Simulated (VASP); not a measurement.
# RbBr: G0W0 on PBE, by tags set and frequency points

RbBr, Fm-3m (no. 225), 2 atoms in the cell. PBE, GW; PAW potentials Rb_sv_GW, Br_GW (PBE set).

| Tags set | Frequency points | Quasiparticle gap on the mesh (eV) | Gap of the starting point on the mesh (eV) | Quasiparticle gap at the zone centre (eV) | Starting gap at the zone centre (eV) | Correction of the gap between the band edges on the mesh (eV) | Time (s) |
|---|---|---|---|---|---|---|---|
| NOMEGA = 48, OMEGAMAX left out | 48 | 6.79 | 4.36 | 6.79 | 4.36 | 2.43 | 37 |
| NOMEGA = 48, OMEGAMAX = 30 | 48 | 6.81 | 4.36 | 6.81 | 4.36 | 2.45 | 38 |
| NOMEGA = 96, OMEGAMAX left out | 96 | 6.80 | 4.36 | 6.80 | 4.36 | 2.44 | 40 |
| NOMEGA = 96, OMEGAMAX = 30 | 96 | 6.78 | 4.36 | 6.78 | 4.36 | 2.42 | 39 |
| NOMEGA = 96, OMEGAMAX = 20 | 96 | 6.77 | 4.36 | 6.77 | 4.36 | 2.42 | 36 |
| NOMEGA = 96, OMEGAMAX = 60 | 96 | 6.80 | 4.36 | 6.80 | 4.36 | 2.44 | 38 |
| NOMEGA = 200, OMEGAMAX left out | 200 | 6.82 | 4.36 | 6.82 | 4.36 | 2.47 | 43 |
| NOMEGA = 200, OMEGAMAX = 30 | 200 | 6.79 | 4.36 | 6.79 | 4.36 | 2.44 | 36 |

Limits: the gaps are those between levels on the mesh, so a band edge that lies off it isn't seen; an odd mesh misses the points of the zone boundary, where band edges often lie.

## Input of the first row

INCAR.step1:
```
SYSTEM = RbBr
PREC = Accurate ; ENCUT = 300
ISMEAR = 0 ; SIGMA = 0.05
LASPH = .TRUE. ; LREAL = .FALSE.
GGA = PE ; ALGO = Normal
EDIFF = 1E-8 ; NELM = 150
LWAVE = .TRUE. ; LCHARG = .FALSE.
KPAR = 4
```

INCAR.step2, as INCAR.step1 but for:
```
- ALGO = Normal
- NELM = 150
+ ALGO = Exact
+ NELM = 1
+ ISTART = 1
+ NBANDS = 188
+ LOPTICS = .TRUE.
```

INCAR.step3:
```
SYSTEM = RbBr
PREC = Accurate ; ENCUT = 300
ISMEAR = 0 ; SIGMA = 0.05
LASPH = .TRUE. ; LREAL = .FALSE.
GGA = PE ; ALGO = EVGW0
NBANDS = 188 ; NBANDSGW = 12
ENCUTGW = 100 ; NOMEGA = 48
PRECFOCK = Fast ; ISTART = 1
LWAVE = .FALSE. ; LCHARG = .FALSE.
NELMGW = 1 ; KPAR = 4
```

KPOINTS:
```
k-points
0
Gamma
  3 3 3
```

POSCAR:
```
RbBr
1.0
    0.0000000000      3.4270000000      3.4270000000
    3.4270000000      0.0000000000      3.4270000000
    3.4270000000      3.4270000000      0.0000000000
Rb Br
1 1
Direct
    0.0000000000      0.0000000000      0.0000000000
    0.5000000000      0.5000000000      0.5000000000
```

Commands (each step's output is kept before the next begins):
```
cat potpaw_PBE.64/Rb_sv_GW/POTCAR potpaw_PBE.64/Br_GW/POTCAR > POTCAR
cp INCAR.step1 INCAR
mpirun -np 4 vasp_std > vasp.out
cp INCAR.step2 INCAR
mpirun -np 4 vasp_std > vasp.out
cp INCAR.step3 INCAR
mpirun -np 4 vasp_std > vasp.out
```

Changes of the last row against the first:
```
(step 3)
- NOMEGA = 48
+ NOMEGA = 200
+ OMEGAMAX = 30
```

VASP 6.6.1 took 37 s on 4 cores (Intel Xeon Platinum 8375C @ 2.90GHz (Ice Lake)), a shared host.
